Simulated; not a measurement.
An input:

```yaml
crystal:
  lattice:
    - [0.0, 2.914669591, 2.914669591]
    - [2.914669591, 0.0, 2.914669591]
    - [2.914669591, 2.914669591, 0.0]
  atoms:
    - { symbol: Pt, position: [0.125, 0.125, 0.125] }
    - { symbol: Pt, position: [0.875, 0.875, 0.875] }
hamiltonian:
  xc: rpbe
  pseudopotentials:
    kind: paw
    paw:
      Pt: "pseudopotentials/Pt.paw"
basis:
  ecutwfc: 420
  fft_grid_basis: typed
kpoints:
  mp_grid: { grid: [15, 15, 15], shift: [0, 0, 0] }
magnetization:
  spin_polarized: false
scf:
  occupations: { method: fermi_dirac, width: 0.1 }
```

and its output:

```
Engine: dft, aarch64-unknown-linux-gnu
Pseudopotentials: kind: paw
Pseudopotential: Pt, paw, valence charge 18, recommended cutoff 420 eV (normal) 
Functional definition: RPBE
  parameter kappa = 0.804
  parameter beta = 0.06672455060314922
  exchange = rpbe_x(kappa = kappa, mu = beta*pi^2/3)
  correlation = pbe_c(beta = beta)
Crystal: 2 atoms, lattice volume = 49.522 Å³
Basis set: ecut = 420 eV, 941 PW (Γ)
Bands: 22, of which v1, the nominal top of the filled ones, is band 18 counted from 1 (17 counted from 0)
Symmetry: 48 space group operations
Space group: Fd-3m (ITA 227), of the structure as read, at distance tolerance 3.7e-5 Å
k-points: 120 of 3375
Non-local potential: Pt, projectors of the file, l = 0: 3, l = 1: 2, l = 2: 2, l = 3: 1
PAW form: soft (Blöchl's): semilocal exchange-correlation on the pseudo side does not see the compensation charge
PAW frozen core: Pt, regenerated for the run's functional, and the local potential with it (the file was generated under x = pbe(κ = 0.804, μ = 0.2195149727645171), c = pbe(β = 0.06672455060314922))
PAW one-centre angular grid: Pt, 590 points (default); XC on 64 Gauss nodes
Initial density: superposition of atomic densities (neutral atoms: chi_scale 0, normalization atom), corrected by the library's trained network
Initial wavefunctions: pseudopotential atomic-orbital guess
Functional: x = rpbe, c = pbe(β = 0.06672455060314922)
SCF iter   1: F=—  HF=-25071.701212 eV  |F-HF|=—  |Δ(HF+E_count)|=         —  Δρ=4.67e-3  dr2=6.28e-3  ethr=1.77e-3  ⟨swp⟩=5.5  Hψ=11001  notcnv=0
SCF iter   2: F=—  HF=-25071.704004 eV  |F-HF|=—  |Δ(HF+E_count)|=   2.79e-3  Δρ=1.61e-3  dr2=9.09e-4  ethr=1.74e-5  ⟨swp⟩=2.0  Hψ=4890  notcnv=0
SCF iter   3: F=—  HF=-25071.704082 eV  |F-HF|=—  |Δ(HF+E_count)|=   7.85e-5  Δρ=5.23e-4  dr2=1.67e-4  ethr=2.52e-6  ⟨swp⟩=2.0  Hψ=4683  notcnv=0
SCF iter   4: F=—  HF=-25071.704082 eV  |F-HF|=—  |Δ(HF+E_count)|=   2.15e-7  Δρ=1.61e-4  dr2=1.23e-5  ethr=4.64e-7  ⟨swp⟩=2.0  Hψ=3724  notcnv=0
SCF iter   5: F=—  HF=-25071.704089 eV  |F-HF|=—  |Δ(HF+E_count)|=   7.05e-6  Δρ=2.95e-5  dr2=4.21e-7  ethr=3.42e-8  ⟨swp⟩=2.0  Hψ=3883  notcnv=0
SCF iter   6: F=-25071.704089 eV  HF=-25071.704089 eV  |F-HF|=1.74e-9  |Δ(HF+E_count)|=   1.25e-7  Δρ=2.31e-6  dr2=3.29e-9  ethr=2.78e-10  ⟨swp⟩=3.0  Hψ=6358  notcnv=0
SCF 1 converged in 6 iterations: F = -25071.704089 eV  dr2 = 3.29e-9
SCF converged after 6 iterations
Free energy (F): -25071.704089 eV
Harris-Foulkes:  -25071.704089 eV  (|F-HF|=1.74e-9)
Internal energy: -25071.542567 eV  (E = F + TS)
E sigma→0 (E₀):  -25071.623328 eV
Entropy (-TS):   -0.161522 eV (-80.761 meV/atom)
Fermi energy:    12.218885 eV
--- Per-component energies (eV) ---
  E_band       = -643.390384
  E_kinetic    = 1271.782562
  E_local      = -4812.729300  (includes V_loc(G=0)·N_el)
  E_nonlocal   = 399.618665
  E_hartree    = 1838.151113
  E_xc         = -520.833965
  E_vxc        = -600.639861  (∫ρ·V_xc dr)
  E_paw        = -18936.158083  (= ΣΔE_a)
  E_vpaw       = -577.720298  (= ΣTr[D̂ρ^β])
  E_aug_tail   = 0.000429  (compensation charges beyond the density's cutoff)
  E_ewald      = -4311.299346
  E_core_change = -0.074643  (= ΣΔE_core)
  E_smearing   = -0.161522  (= −TS)
  E_closure    = -0.000000  (closes the sum)
  Σ components = -25071.704089   (vs F -25071.704089, Δ=0.00e0)
```

The run behind this (2 atoms in its input) took 2.8 s on 2 threads of Arm Neoverse V1. The host was shared, and the program was a development build.
